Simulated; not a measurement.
# Formation energy of ThCr2Si2-type LaNi₂Si₂

Level of theory: DFT, PBE with spin–orbit coupling, two-component spinors; plane waves to 420 eV with PAW datasets, Γ-centred 10×10×10 mesh, 0.05 eV Gaussian smearing. The datasets are the program's generated set soft_2.

The start was a prototype's sites filled with these elements; the Crystallography Open Database holds the compound in this structure.

Symmetry: I4/mmm, No. 139, tetragonal system. The conventional cell has a = 4.118 Å, b = 4.118 Å, c = 9.696 Å, α = 90.00°, β = 90.00°, γ = 90.00°. La (site symmetry 4/mmm) has 8 Ni at 3.18 Å and 10 Si at 3.18 to 3.56 Å as nearest neighbours. Around Ni (site symmetry -4m2) lie 4 Si at 2.35 Å. Si (site symmetry 4mm) has 4 Ni at 2.35 Å and 1 Si at 2.58 Å as nearest neighbours. (Shells end 15 % past the nearest neighbour.)

The elements were computed in their standard states with the same datasets, cutoff and functional. Total energies depend on the potentials used, so only differences within one code and one set of settings carry meaning.

Energy of the relaxed cell (5 atoms, smearing extrapolated to zero): -19210.986 eV. Elements, in eV/atom: La -6255.409, Ni -5840.032, Si -635.812.

Task: What is the formation energy?

Result: [-19210.986 − (1 × -6255.409 + 2 × -5840.032 + 2 × -635.812)] / 5 = -0.78 eV/atom, or -75 kJ per mole of atoms.

The value is for 0 K, without zero-point energy. A negative value shows stability against the elements alone, not against other compounds or structures.

With 55 valence electrons in the calculation's cell and no magnetic order, the Kramers pairs of bands, two electrons each, can't all be full or empty: band theory demands a metal. (Only strong correlation, outside this picture, could make a Mott insulator of it.)

The starting moments died out; a magnetic state reached from other starts isn't excluded.

Run time: the run behind this (5 atoms in its input, 3 SCF iterations) took 3.8 min of wall time on 4 threads of Intel Xeon Platinum 8259CL (Skylake/Cascade Lake), with a peak memory of 2.9 GiB. Command: `dft run input.yaml --threads 4 --pin off --max-ram 8192MiB --backend cpu --events-out ev --progress --plain --runs-dir out`. The host was shared, and the program was a development build.
